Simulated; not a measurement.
Method: DFT PBE, scalar-relativistic, plane waves, PAW. Settings: cutoff 420 eV, Γ-centred meshes spaced at most about 0.3 Å⁻¹, and about 0.25 Å⁻¹ or finer for metals (2π included), Gaussian smearing. Spin is collinear in cells that carry moments; the others ran without spin or lost their moments.

These are static total energies at zero pressure.

Two relaxed structures of TiRuC4N4:

1. (no moments)

```cif
data_structure
_symmetry_space_group_name_H-M 'P4/mmm'
_symmetry_Int_Tables_number 123
_cell_length_a 7.2954
_cell_length_b 7.2954
_cell_length_c 3.2139
_cell_angle_alpha 90.000
_cell_angle_beta 90.000
_cell_angle_gamma 90.000
_cell_volume 171.05
loop_
_atom_site_label
_atom_site_type_symbol
_atom_site_symmetry_multiplicity
_atom_site_Wyckoff_symbol
_atom_site_fract_x
_atom_site_fract_y
_atom_site_fract_z
_atom_site_occupancy
Ti1 Ti 1 c 0.50000 0.50000 0.00000 1
Ru1 Ru 1 a 0.00000 0.00000 0.00000 1
C1 C 4 j 0.19160 0.80840 0.00000 1
N1 N 4 j 0.30648 0.69352 0.00000 1
```

2. (parallel moments up to 0.5 μB)

```cif
data_structure
_symmetry_space_group_name_H-M 'P-43m'
_symmetry_Int_Tables_number 215
_cell_length_a 5.8349
_cell_length_b 5.8349
_cell_length_c 5.8349
_cell_angle_alpha 90.000
_cell_angle_beta 90.000
_cell_angle_gamma 90.000
_cell_volume 198.66
loop_
_atom_site_label
_atom_site_type_symbol
_atom_site_symmetry_multiplicity
_atom_site_Wyckoff_symbol
_atom_site_fract_x
_atom_site_fract_y
_atom_site_fract_z
_atom_site_occupancy
Ti1 Ti 1 b 0.50000 0.50000 0.50000 1
C1 C 4 e 0.19043 0.19043 0.19043 1
Ru1 Ru 1 a 0.00000 0.00000 0.00000 1
N1 N 4 e 0.30929 0.30929 0.30929 1
```

Task: Which form is favoured at zero pressure, and by what margin per atom?

Result: Cell 1 is lower, by 44 meV/atom. Cell 1 has space group P4/mmm (No. 123), 17.1 Å³/atom and no gap on its mesh; cell 2 has space group P-43m (No. 215), 19.9 Å³/atom and no gap. The shortest distance is 1.19 Å (C–N) in cell 1 and 1.20 Å (C–N) in cell 2. Their magnetic states differ too. The denser one is the lower, and pressure would at first widen the difference. Even the lower one lies +0.17 eV/atom against the reference forms of the elements (uncorrected), so neither is stable at this level. In cell 1, Ti has 4 N at 2.00 Å; Ru has 4 C at 1.98 Å; around C lie 1 N at 1.19 Å and 1 Ru at 1.98 Å; around N lie 1 C at 1.19 Å and 1 Ti at 2.00 Å. In cell 2, Ti is surrounded by 4 N at 1.93 Å; C is surrounded by 1 N at 1.20 Å and 1 Ru at 1.92 Å; Ru has 4 C at 1.92 Å; N is surrounded by 1 C at 1.20 Å and 1 Ti at 1.93 Å. Both come from invented guesses. Shaken at random and relaxed again, cell 2 falls into a cell with space group Cmm2 (No. 35), 195 meV/atom lower and the lowest form computed, so it is a saddle point or a shallow minimum.

Another magnetic order may lie lower. Cells without such a test can be saddle points. Some types were kept out of the candidates beforehand, so the set may lack a known form.
